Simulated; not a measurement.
Trial structure of BaZrO2, not yet relaxed:

```
Ba Zr O
1.0
     3.74064    0.00000    0.00000
     0.00000    2.43570    3.20214
     0.00000   -2.43570    3.20214
Ba Zr O
1 1 2
Direct
  0.50000 0.39129 0.39129
  0.00000 0.99225 0.99225
  0.50000 0.85728 0.54418
  0.50000 0.54418 0.85728
```

Theory: DFT PBE, scalar-relativistic, plane waves, PAW. Cutoff 420 eV; k points 4×4×4 on the computed 4-atom cell (Γ-centred); Gaussian smearing, width 0.10 eV; no spin polarisation.

Energies over the elements count from the elements' standard structures at the same level (O₂ as a molecule), with no fitted energy shifts.

Problem. What does a single point on this coarse mesh give?

Solution. The pressure is 55.4 GPa (the mean over three directions, positive in compression), the largest force is 3.02 eV/Å, and the energy is +1.15 eV/atom against the elements. The shortest distance is 1.53 Å.

Problem. How much does it gain on relaxing, and where does it end?

Solution. Relaxing gains about 3.4 eV/atom (the start's value is from the coarse mesh, so the gain is rough) in 35 ionic steps and ends at −2.28 eV/atom on the finer mesh. The symmetry goes from Amm2 (No. 38) to Cmmm (No. 65). The volume per atom grows by 52.6 %, from 14.6 to 22.3 Å³. The shortest distance goes from 1.53 Å (O–O) to 2.10 Å (Zr–O). Conventional cell: a = 7.003 Å, b = 7.733 Å, c = 3.288 Å. Around Ba lie 2 O at 2.56 Å, 2 Ba at 3.29 Å, 4 O at 3.74 Å, 4 Zr at 3.87 Å, 4 O at 4.16 Å and 4 Zr at 4.20 Å; Zr has 4 O at 2.10 Å, 2 Zr at 3.29 Å, 4 Ba at 3.87 Å and 4 Ba at 4.20 Å; O has 2 Zr at 2.10 Å, 1 Ba at 2.56 Å and 1 O at 2.62 Å.

The last run used a 10×10×14 mesh (in the run's order of axes) for its 4-atom cell and Gaussian smearing of 0.10 eV. The relaxation can't lower the symmetry of the start. A structure relaxed within its symmetry needn't be a true minimum. Another cell of BaZrO2 relaxed alike, in P4/mmm, lies 0.37 eV/atom lower, so this cell isn't the stable form at this level.

Wall-clock times with 4 atoms in the input, where recorded: PBE single point (2 runs), 3.1 to 13 s each; PBE cell relaxation (4 runs), 7.9 s to 3.2 min each. They ran on one thread of Arm Neoverse V1. Launch command: `dft run input.yaml --threads 1 --pin off --max-ram 2560MiB --backend cpu --events-out ev --progress --plain --runs-dir out`. Each time covers all that its run computed. The hosts were shared, so the times are rough. The program was a development build.
